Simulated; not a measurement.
An input:

```yaml
crystal:
  lattice:
    - [4.2673781655, 0.0, 0.0]
    - [-2.1336890828, 3.6956578989, 0.0]
    - [0.0, 0.0, 2.6159028155]
  atoms:
    - { symbol: Rh, position: [0.0, 0.0, 0.0] }
    - { symbol: Rh, position: [0.3333333333, 0.6666666667, 0.5] }
    - { symbol: Rh, position: [0.6666666667, 0.3333333333, 0.5] }
hamiltonian:
  xc: lda
  pseudopotentials:
    kind: paw
    paw:
      Rh: "pseudopotentials/Rh.paw"
basis:
  ecutwfc: 420
  fft_grid_basis: typed
kpoints:
  mp_grid: { grid: [9, 9, 12], shift: [0, 0, 0] }
magnetization:
  spin_polarized: false
scf:
  occupations: { method: fermi_dirac, width: 0.1 }
relax:
  max_steps: 60
  f_tol: 0.01
  cell: {}
```

Output

```
Warning: the record states the generating functional pbe (its physics header spells it `PBE`), which answers neither for hamiltonian.xc's functional nor for the lda family's — results may be inconsistent (PPs are generated against a specific XC)
Engine: dft, x86_64-unknown-linux-gnu
Pseudopotentials: kind: paw
Pseudopotential: Rh, paw, valence charge 17, recommended cutoff 420 eV (normal) 
Functional definition: SPW92
  exchange = slater_x
  correlation = pw_c
Crystal: 3 atoms, lattice volume = 41.255 Å³
Basis set: ecut = 420 eV, 795 PW (Γ)
Bands: 31, of which v1, the nominal top of the filled ones, is band 26 counted from 1 (25 counted from 0)
Symmetry: 24 space group operations
Space group: P6/mmm (ITA 191), of the structure as read, at distance tolerance 3.5e-5 Å
k-points: 84 of 972
Non-local potential: Rh, projectors of the file, l = 0: 3, l = 1: 2, l = 2: 2, l = 3: 1
PAW form: soft (Blöchl's): semilocal exchange-correlation on the pseudo side does not see the compensation charge
PAW frozen core: Rh, regenerated for the run's functional, and the local potential with it (the file was generated under x = pbe(κ = 0.804, μ = 0.2195149727645171), c = pbe(β = 0.06672455060314922))
PAW one-centre angular grid: Rh, 590 points (default); XC on 64 Gauss nodes
Initial density: superposition of atomic densities (neutral atoms: chi_scale 0, normalization atom), corrected by the library's trained network
Initial wavefunctions: pseudopotential atomic-orbital guess
Functional: x = slater, c = lda
SCF iter   1: F=—  HF=-18835.265485 eV  |F-HF|=—  |Δ(HF+E_count)|=         —  Δρ=1.42e-2  dr2=4.59e-2  ethr=1.77e-3  ⟨swp⟩=5.3  Hψ=9290  notcnv=0
SCF iter   2: F=—  HF=-18835.259474 eV  |F-HF|=—  |Δ(HF+E_count)|=   6.01e-3  Δρ=7.81e-3  dr2=1.81e-2  ethr=9.00e-5  ⟨swp⟩=1.3  Hψ=3560  notcnv=0
SCF iter   3: F=—  HF=-18835.255689 eV  |F-HF|=—  |Δ(HF+E_count)|=   3.78e-3  Δρ=5.84e-4  dr2=2.38e-4  ethr=3.55e-5  ⟨swp⟩=2.3  Hψ=3473  notcnv=0
SCF iter   4: F=—  HF=-18835.255678 eV  |F-HF|=—  |Δ(HF+E_count)|=   1.08e-5  Δρ=4.42e-4  dr2=5.43e-5  ethr=4.67e-7  ⟨swp⟩=2.5  Hψ=4486  notcnv=0
SCF iter   5: F=—  HF=-18835.255668 eV  |F-HF|=—  |Δ(HF+E_count)|=   1.05e-5  Δρ=4.52e-5  dr2=8.09e-7  ethr=1.06e-7  ⟨swp⟩=2.1  Hψ=4200  notcnv=0
SCF iter   6: F=-18835.255668 eV  HF=-18835.255668 eV  |F-HF|=1.86e-10  |Δ(HF+E_count)|=  9.46e-11  Δρ=7.71e-6  dr2=3.54e-9  ethr=1.96e-10  ⟨swp⟩=4.0  Hψ=9332  notcnv=0
SCF 1 converged in 6 iterations: F = -18835.255668 eV  dr2 = 3.54e-9
relax step   1: F+E_penalty+E_count = -18835.25566757 eV  Δ(F+E_penalty+E_count) = +0.000e0 eV  max|allowed force component| = 1.889e-17 eV/Å  Δτ_max = 0.0000 Å  P = -3.235 GPa  Ω = 41.255 Å³  (6 SCF iters, dr2 threshold 1.00e-7 eV, accepted)
Crystal: 3 atoms, lattice volume = 40.393 Å³
...
SCF iter   4: F=-18835.260394 eV  HF=-18835.260394 eV  |F-HF|=7.28e-12  |Δ(HF+E_count)|=    0.00e0  Δρ=3.00e-7  dr2=7.13e-12  ethr=1.00e-12  ⟨swp⟩=2.6  Hψ=4872  notcnv=0
iter 5 did not close the SCF: its close was put off for the readings that it lacked (scf_convergence_deferred on its scf_iter line)
SCF iter   5: F=-18835.260394 eV  HF=-18835.260394 eV  |F-HF|=7.28e-12  |Δ(HF+E_count)|=    0.00e0  Δρ=6.08e-8  dr2=6.41e-13  ethr=1.00e-12  ⟨swp⟩=1.0  Hψ=2604  notcnv=0
iter 6 did not close the SCF: its close was put off for the readings that it lacked (scf_convergence_deferred on its scf_iter line)
SCF iter   6: F=-18835.260394 eV  HF=-18835.260394 eV  |F-HF|=0.00e0  |Δ(HF+E_count)|=  7.28e-12  Δρ=9.63e-9  dr2=1.31e-14  ethr=1.00e-12  ⟨swp⟩=1.0  Hψ=2604  notcnv=0
iter 7 did not close the SCF: its close was put off for the readings that it lacked (scf_convergence_deferred on its scf_iter line)
SCF iter   7: F=-18835.260394 eV  HF=-18835.260394 eV  |F-HF|=3.64e-12  |Δ(HF+E_count)|=  3.64e-12  Δρ=2.19e-9  dr2=7.66e-16  ethr=1.00e-12  ⟨swp⟩=1.0  Hψ=2604  notcnv=0
SCF iter   8: F=-18835.260394 eV  HF=-18835.260394 eV  |F-HF|=0.00e0  |Δ(HF+E_count)|=  3.64e-12  Δρ=4.36e-10  dr2=5.09e-17  ethr=1.00e-12  ⟨swp⟩=2.0  Hψ=7207  notcnv=0
SCF 5 converged in 8 iterations: F = -18835.260394 eV  dr2 = 5.09e-17
relax step   5: F+E_penalty+E_count = -18835.26039358 eV  Δ(F+E_penalty+E_count) = +2.738e-4 eV  max|allowed force component| = 1.812e-17 eV/Å  Δτ_max = 0.0000 Å  P = -0.006 GPa  Ω = 40.793 Å³  stress off target by 9.46e-3 GPa  SCF on the basis re-selected at this cell (its energy is not comparable with the rows above)  (8 SCF iters)
basis re-selected at this cell: Δ(F+E_penalty+E_count) = +2.738e-4 eV, ΔP = -0.004 GPa vs the last step (what re-selecting the basis moved, of the pressure what is left beyond the Pulay correction that the steps carried, after the strain that the cell walked since its last selection, with what the two solves' SCF thresholds leave and, on support functions, any second-order correction that the steps lacked; it is no measure of the basis error at this ecutwfc). This SCF's stress stands 9.46e-3 GPa from its target on what of the cell is left free (relax.cell.stress_tol is 5.00e-2 GPa) and its largest allowed force component is 1.81e-17 eV/Å (relax.f_tol is 1.00e-2 eV/Å): within both
SCF converged after 8 iterations
Free energy (F): -18835.260394 eV
Harris-Foulkes:  -18835.260394 eV  (|F-HF|=0.00e0)
Internal energy: -18835.084343 eV  (E = F + TS)
E sigma→0 (E₀):  -18835.172368 eV
Entropy (-TS):   -0.176051 eV (-58.684 meV/atom)
Fermi energy:    22.429803 eV
--- Per-component energies (eV) ---
  E_band       = -254.020522
  E_kinetic    = 1723.706528
  E_local      = -4693.424636  (includes V_loc(G=0)·N_el)
  E_nonlocal   = 1082.814697
  E_hartree    = 1645.859961
  E_xc         = -662.625883
  E_vxc        = -835.503714  (∫ρ·V_xc dr)
  E_paw        = -10392.372818  (= ΣΔE_a)
  E_vpaw       = -823.335650  (= ΣTr[D̂ρ^β])
  E_aug_tail   = 0.002332  (compensation charges beyond the density's cutoff)
  E_ewald      = -7540.911970
  E_core_change = 1.867447  (= ΣΔE_core)
  E_smearing   = -0.176051  (= −TS)
  E_closure    = 0.000000  (closes the sum)
  Σ components = -18835.260394   (vs F -18835.260394, Δ=0.00e0)
--- Forces (eV/Å), atoms counted from 1 ---
  atom   1  Rh    -0.00000000     0.00000000     0.00000000
  atom   2  Rh     0.00000000    -0.00000000    -0.00000000
  atom   3  Rh    -0.00000000     0.00000000     0.00000000
  max |Σ_I F_I| component: 4.63e-18 eV/Å
--- Stress (GPa, compression-positive) ---
       -0.009460       0.000000      -0.000000
       -0.000000      -0.009460       0.000000
       -0.000000       0.000000       0.002327
  P = ⅓ Tr σ = -0.0055 GPa (-0.055 kbar)
--- Relaxed structure (4 steps of the walk, 4 accepted, 1 SCFs on fresh bases) ---
  F+E_penalty+E_count = -18835.26039358 eV   max|allowed force component| = 1.812e-17 eV/Å   (the final SCF, on the basis selected at the relaxed cell)
  cell:  # Å, volume = 40.7926 Å³
    - [4.25147875378958, 2.8759953640910183e-11, 0.0]
    - [-2.1257393769196966, 3.681888604417203, 0.0]
    - [0.0, 0.0, 2.6059751061877474]
  atoms:
    - { symbol: Rh, position: [-1.0624054690679636e-34, -9.260066099494916e-35, 0.0] }
    - { symbol: Rh, position: [0.33333333333333326, 0.6666666666666666, 0.5] }
    - { symbol: Rh, position: [0.6666666666666666, 0.33333333333333337, 0.5] }
```

Timing: the run behind this (3 atoms in its input) needed 16 s of wall time on 2 threads of AMD EPYC 7R43 (Zen 3). The host was shared with other jobs. The program was a development build.
